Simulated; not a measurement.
All numbers below come from an electronic-structure code, DFT PBE, scalar-relativistic, plane waves, PAW. All cells share a 420 eV cutoff and Γ-centred k meshes spaced at most about 0.3 Å⁻¹ (about 0.25 or finer for metals, 2π included). Spin is collinear in cells that carry moments; the others ran without spin or lost their moments.

Temperature and zero-point effects are left out.

Question: Order these relaxed structures of AlV₃N₄ by energy, lowest first, with the energy over the lowest of them.
A.
(no moments)
```
Al V N
1.0
     2.76568    0.00000    0.00000
    -1.38284    2.39515    0.00000
     0.00000    0.00000   10.48099
Al V N
1 3 4
Direct
  0.66667 0.33333 0.50000
  0.66667 0.33333 0.00000
  0.66667 0.33333 0.25124
  0.66667 0.33333 0.74875
  0.33333 0.66667 0.12583
  0.33333 0.66667 0.37753
  0.33333 0.66667 0.62247
  0.33333 0.66667 0.87417
```

B.
(opposed, unequal moments (V +0.6, V -0.5 μB))
```
Al V N
1.0
     3.12454    0.00000    0.00000
     0.00000    3.13339    0.00000
     0.00000    0.00000    8.94766
Al V N
1 3 4
Direct
  0.50000 0.50000 0.50030
  0.00000 0.00000 0.24608
  0.50000 0.50000 0.99952
  0.00000 0.00000 0.75318
  0.00000 0.50000 0.12856
  0.50000 0.00000 0.87131
  0.00000 0.50000 0.62205
  0.50000 0.00000 0.37900
```

Answer: A (0 meV/atom), B (124 meV/atom). Forms: A P-6m2; B Pmm2. Counting N atoms around Al and V (those within 1.25 times the shortest such distance or 1.15 times the sum of covalent radii, 1.27 where that leaves under three): A has Al 6, V 6; B has Al 4, V 4. Both come from invented guesses.

Another magnetic order may lie lower. Cells relaxed within their symmetry can be saddle points. Some types were kept out of the candidates beforehand, so the set may lack a known form.
